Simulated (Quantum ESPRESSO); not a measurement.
CuO: single point with PBE

Crystal: CuO.

```
Cu O
1.0
     3.17953    0.00000    0.00000
    -1.58977    2.75356    0.00000
     0.00000    0.00000    4.43149
Cu O
2 2
Direct
  0.00000 0.00000 0.00000
  0.00000 0.00000 0.50000
  0.33333 0.66667 0.25000
  0.66667 0.33333 0.75000
```

Measurements of this composition are mostly on another form, of space group No. 15.

```
Program             : Quantum ESPRESSO 7.5
Task                : single point
Functional          : PBE
Potentials or basis : SSSP 1.3 efficiency PBE
Cutoff              : 748 eV
Density cutoff      : 5987 eV
k mesh              : 10 × 10 × 6
Occupations         : fermi-dirac, width 0.05 eV
Spin                : no spin polarisation
Mixing beta         : 0.5
Most SCF iterations : 120
SCF threshold       : 8e-10 Ry
```

```
Pressure               : 5.9 GPa
Band gap on the k mesh : none (metal or under the smearing width)
```

Stress tensor (GPa, compression positive):
```
-9.88  0.00  0.00
 0.00 -9.88  0.00
 0.00  0.00 37.50
```

Levels at points of the mesh, in eV from the Fermi level:
| k point | band 15 | band 16 | band 17 | band 18 | band 19 | band 20 |
| --- | --- | --- | --- | --- | --- | --- |
| (0.00, 0.00, 0.00) | -1.44 | -0.12 | 0.60 | 0.60 | 1.38 | 5.03 |
| (0.00, 0.00, -0.50) | -0.15 | -0.15 | -0.15 | -0.15 | 4.14 | 4.14 |
| (0.00, -0.50, 0.00) | -1.46 | -1.22 | 0.36 | 0.48 | 6.64 | 6.73 |
| (0.00, -0.50, -0.50) | -0.55 | -0.55 | -0.54 | -0.54 | 5.87 | 5.87 |

Wall time 48 s on 1 thread of Intel(R) Xeon(R) Processor @ 2.70GHz, on a shared host, peak memory 0.23 GiB.

Caveat: the run has no spin polarisation; semilocal functionals often make such compounds metallic where correlation or magnetic order opens a gap, which also shifts bond lengths. With open d or f shells a metallic result of PBE can be an artefact of self-interaction; +U or a hybrid may open a gap.
